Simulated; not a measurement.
The calculation used DFT PBE, scalar-relativistic, plane waves, PAW. All cells share a 420 eV cutoff and Γ-centred k meshes spaced at most about 0.3 Å⁻¹ (about 0.25 or finer for metals, 2π included). No spin polarisation.

All energies are static (0 K, no zero-point motion).

Two relaxed structures of Si₂Br₃:

A.

```xyz
5
Lattice="4.2649 0.0000 0.0000 -2.1324 3.6935 0.0000 0.0000 0.0000 9.8081" Properties=species:S:1:pos:R:3 pbc="T T T"
Si    0.0000    2.4623    1.6641
Si    2.1324    1.2312    8.1439
Br    0.0000    0.0000    0.0000
Br    0.0000    2.4623    6.8782
Br    2.1324    1.2312    2.9299
```

B.

```xyz
10
Lattice="3.7165 2.1457 5.7870 -3.7165 2.1457 5.7870 0.0000 -4.2914 5.7870" Properties=species:S:1:pos:R:3 pbc="T T T"
Si    0.0000    0.0000   14.2982
Si    0.0000    0.0000   11.7433
Si    0.0000    0.0000    3.0628
Si    0.0000    0.0000    5.6177
Br   -1.1559   -2.1457    7.2337
Br    2.4362    0.0718    7.2337
Br   -1.2803    2.0739    7.2337
Br    1.1559    2.1457   10.1272
Br   -2.4362   -0.0718   10.1272
Br    1.2803   -2.0739   10.1272
```

**Question.** Which is lower in energy, and by how much?

**Answer.** B is lower, by 65 meV/atom. A has space group P-3m1 (No. 164), 30.9 Å³/atom and no gap on its mesh; B has the corundum type, space group R-3c (No. 167), 27.7 Å³/atom and no gap. Counting Br atoms around Si (those within 1.25 times the shortest such distance or 1.15 times the sum of covalent radii, 1.27 where that leaves under three; the shortest distance is added where it exceeds 1.18 times the sum of covalent radii), A has Si 6 from 2.8 Å and B has Si 6 from 2.9 Å. Even the lower one lies +0.06 eV/atom against the reference forms of the elements (uncorrected), so neither is stable at this level. Both come from invented guesses.

No dispersion correction is applied, so the spacing and binding between layers, chains or molecules are poorly described (P-3m1), and this can change margins and order among such cells. In P-3m1 an odd number of electrons in the primitive cell allows no gap without spin; a larger cell or a magnetic state could open one. Cells relaxed within their symmetry can be saddle points.
